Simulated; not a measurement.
LaC2 (CaC2-type structure)

**The experiment.** The Crystallography Open Database holds a cell as deposited of tetragonal LaC2 (space group I4/mmm), temperature not stated (1958): a, c = 3.934, 6.572 Å, 16.95 Å³/atom.

Computed with an electronic-structure code (plane waves, PAW, 420 eV cutoff): PBEsol, scalar-relativistic, no spin polarisation, Γ-centred 12×12×12 mesh, 0.05 eV Gaussian smearing; PAW files: the program's generated set soft_2.

```cif
data_structure
_symmetry_space_group_name_H-M 'I4/mmm'
_symmetry_Int_Tables_number 139
_cell_length_a 3.8919
_cell_length_b 3.8919
_cell_length_c 6.5260
_cell_angle_alpha 90.000
_cell_angle_beta 90.000
_cell_angle_gamma 90.000
_cell_volume 98.85
loop_
_atom_site_label
_atom_site_type_symbol
_atom_site_symmetry_multiplicity
_atom_site_Wyckoff_symbol
_atom_site_fract_x
_atom_site_fract_y
_atom_site_fract_z
_atom_site_occupancy
La1 La 2 a 0.00000 0.00000 0.00000 1
C1 C 4 e 0.00000 0.00000 0.40081 1
```

The start was a prototype's sites filled with these elements; the Crystallography Open Database holds the compound in this structure.

The cell above was scaled in volume, and shape and atoms were relaxed at each volume within its symmetry. Energies are counted from the cell above.

Cell and atoms are those of this level's equilibrium.

```csv
V (Å³/atom),ΔE (meV/atom),P from the stress (GPa)
15.816,8.81,4.42
16.145,2.15,2.10
16.475,0.00,0.02
16.804,1.89,-1.84
17.134,7.38,-3.49
```

Task: Do the energies and the pressures agree? Compare −ΔE/ΔV between neighbouring points (1 meV/Å³ = 0.1602 GPa) with the mean of their pressures.

Result: 
| interval (Å³/atom) | −ΔE/ΔV (GPa) | mean P (GPa) |
| --- | --- | --- |
| 15.82 to 16.15 | 3.2 | 3.3 |
| 16.15 to 16.47 | 1.0 | 1.1 |
| 16.47 to 16.80 | -0.9 | -0.9 |
| 16.80 to 17.13 | -2.7 | -2.7 |
They differ by 0.02 GPa at most.

Task: What do the two routes give for V0, B0 and B0′?

Result: A third-order Birch–Murnaghan fit of the energies: V0 = 16.48 Å³/atom, B0 = 98 GPa, B0′ = 4.6. A polynomial of P in ln V, with B = −dP/d ln V at P = 0: V0 = 16.48 Å³/atom, B0 = 98 GPa, B0′ = 4.6.

B0·V0 = 97.8 GPa × 16.48 Å³ = 10.06 eV/atom sets the scale: near the minimum ΔE ≈ ½ B0 V0 x², with x = V/V0 − 1, and a pressure of 1.0 GPa squeezes the volume by about 1 %. At the ends of the curve: x = −4.0 % predicts 8.2 meV/atom and the run gives 8.8; x = +4.0 % predicts 7.9 meV/atom and the run gives 7.4. Compression costs more and expansion less than the parabola says, since the crystal stiffens as it shrinks; B0′ measures that.

**Comparison.** The computed cell (3.892, 6.526 Å, 16.47 Å³/atom) differs from the database's by −2.8 % in volume, about −0.9 % in length. PBEsol was built to cure PBE's overestimate of volumes, and the static lattice lacks thermal expansion. The database's entry may also be off.

These numbers lack spin–orbit coupling. The cell is a metal with an odd number of electrons, and spin polarisation wasn't tried.

The energies and stresses describe the same equation of state, so the bulk modulus of 98 GPa is numerically sound for this nonmagnetic state. It is modest for a carbide because the carbon forms C2 dimers rather than a continuous covalent network. Compression is probably taken up mostly by the softer, largely ionic La–C2 contacts, while the dimers stay nearly rigid. Those dimers lie along c, which may also be why the computed cell falls short of the deposited one by less along c than along a.

The relaxed carbon position gives a C–C bond longer than the triple bond of an acetylide such as CaC2. This fits the usual picture of trivalent La, which supplies one electron more than C2²⁻ needs. That electron enters a band of mixed La 5d and C2 π* character, making the compound metallic and weakening the C–C bond. The compression curve itself doesn't test this assignment, and without the carbon positions at the other volumes the split between dimer and La–C2 compression remains an inference.

Wall times with 3 atoms in the input, where recorded: PBEsol single point, 13 s; PBEsol fixed-volume relaxation (4 runs), 17 to 19 s each. They ran on 4 threads (processor not recorded). The times give a sense of scale, and aren't a controlled comparison. The program was a development build.
